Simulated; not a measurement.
Input

```yaml
crystal:
  lattice:
    - [0.0, 2.5514514792, 2.5514514792]
    - [2.5514514792, 0.0, 2.5514514792]
    - [2.5514514792, 2.5514514792, 0.0]
  atoms:
    - { symbol: Bi, position: [0.0, 0.0, 0.0] }
hamiltonian:
  xc: blyp
  pseudopotentials:
    kind: paw
    paw:
      Bi: "pseudopotentials/Bi.paw"
basis:
  ecutwfc: 420
  fft_grid_basis: typed
kpoints:
  mp_grid: { grid: [12, 12, 12], shift: [0, 0, 0] }
magnetization:
  spin_polarized: false
scf:
  occupations: { method: fermi_dirac, width: 0.1 }
  lower_state_search: "off"
output:
  stress: true
```

and its output:

```
Engine: dft, aarch64-unknown-linux-gnu
Pseudopotentials: kind: paw
Pseudopotential: Bi, paw, valence charge 15, recommended cutoff 420 eV (normal) 
Functional definition: BLYP
  parameter beta = 0.0042
  parameter a = 0.04918
  parameter b = 0.132
  parameter c = 0.2533
  parameter d = 0.349
  exchange = b88_x(beta = beta)
  correlation = lyp_c(a = a, b = b, c = c, d = d)
Crystal: 1 atoms, lattice volume = 33.219 Å³
Basis set: ecut = 420 eV, 645 PW (Γ), exchange–correlation on 50×50×50 points (8 copies of the dense FFT grid, shifted against one another)
Bands: 12, of which v1, the nominal top of the filled ones, is band 8 counted from 1 (7 counted from 0)
Symmetry: 48 space group operations
Space group: Fm-3m (ITA 225), of the structure as read, at distance tolerance 3.2e-5 Å
k-points: 72 of 1728
Non-local potential: Bi, projectors of the file, l = 0: 2, l = 1: 2, l = 2: 2, l = 3: 2
PAW form: soft (Blöchl's): semilocal exchange-correlation on the pseudo side does not see the compensation charge
PAW frozen core: Bi, regenerated for the run's functional, and the local potential with it (the file was generated under x = pbe(κ = 0.804, μ = 0.2195149727645171), c = pbe(β = 0.06672455060314922))
PAW one-centre angular grid: Bi, 590 points (default); XC on 64 Gauss nodes
Initial density: superposition of atomic densities (neutral atoms: chi_scale 0, normalization atom), corrected by the library's trained network
Initial wavefunctions: pseudopotential atomic-orbital guess
Functional: x = b88, c = lyp
SCF iter   1: F=—  HF=-12424.995638 eV  |F-HF|=—  |Δ(HF+E_count)|=         —  Δρ=4.87e-3  dr2=7.25e-3  ethr=1.77e-3  ⟨swp⟩=5.2  Hψ=5004  notcnv=0
SCF iter   2: F=—  HF=-12424.994587 eV  |F-HF|=—  |Δ(HF+E_count)|=   1.05e-3  Δρ=3.25e-3  dr2=3.40e-3  ethr=4.83e-5  ⟨swp⟩=1.0  Hψ=1445  notcnv=0
SCF iter   3: F=—  HF=-12424.994395 eV  |F-HF|=—  |Δ(HF+E_count)|=   1.93e-4  Δρ=8.28e-4  dr2=1.89e-4  ethr=2.27e-5  ⟨swp⟩=2.1  Hψ=948  notcnv=0
SCF iter   4: F=—  HF=-12424.994349 eV  |F-HF|=—  |Δ(HF+E_count)|=   4.57e-5  Δρ=1.77e-4  dr2=1.06e-5  ethr=1.26e-6  ⟨swp⟩=2.0  Hψ=1385  notcnv=0
SCF iter   5: F=—  HF=-12424.994340 eV  |F-HF|=—  |Δ(HF+E_count)|=   8.62e-6  Δρ=9.18e-5  dr2=2.54e-6  ethr=7.04e-8  ⟨swp⟩=2.8  Hψ=1379  notcnv=0
SCF iter   6: F=—  HF=-12424.994339 eV  |F-HF|=—  |Δ(HF+E_count)|=   1.14e-6  Δρ=3.46e-5  dr2=3.38e-7  ethr=1.69e-8  ⟨swp⟩=2.5  Hψ=1431  notcnv=0
SCF iter   7: F=-12424.994339 eV  HF=-12424.994339 eV  |F-HF|=3.87e-9  |Δ(HF+E_count)|=   2.04e-7  Δρ=3.43e-6  dr2=3.34e-9  ethr=6.67e-10  ⟨swp⟩=4.9  Hψ=2936  notcnv=0
SCF 1 converged in 7 iterations: F = -12424.994339 eV  dr2 = 3.34e-9
SCF converged after 7 iterations
Free energy (F): -12424.994339 eV
Harris-Foulkes:  -12424.994339 eV  (|F-HF|=3.87e-9)
Internal energy: -12424.968496 eV  (E = F + TS)
E sigma→0 (E₀):  -12424.981417 eV
Entropy (-TS):   -0.025843 eV (-25.843 meV/atom)
Fermi energy:    11.276909 eV
--- Per-component energies (eV) ---
  E_band       = -89.736927
  E_kinetic    = 302.629443
  E_local      = -1446.757862  (includes V_loc(G=0)·N_el)
  E_nonlocal   = 556.101313
  E_hartree    = 460.940252
  E_xc         = -148.938187
  E_vxc        = -141.345207  (∫ρ·V_xc dr)
  E_paw        = -10693.354440  (= ΣΔE_a)
  E_vpaw       = -282.246955  (= ΣTr[D̂ρ^β])
  E_aug_tail   = -0.000517  (compensation charges beyond the density's cutoff)
  E_ewald      = -1455.503614
  E_core_change = -0.084883  (= ΣΔE_core)
  E_smearing   = -0.025843  (= −TS)
  E_closure    = -0.000000  (closes the sum)
  Σ components = -12424.994339   (vs F -12424.994339, Δ=0.00e0)
--- Stress (GPa, compression-positive) ---
        1.607035       0.000000       0.000000
       -0.000000       1.607035      -0.000000
       -0.000000       0.000000       1.607035
  P = ⅓ Tr σ = 1.6070 GPa (16.070 kbar)
```

Timing: the BLYP equation of state behind this took 0.77 s on 2 threads of Arm Neoverse V2. The host was shared, and the program was a development build.
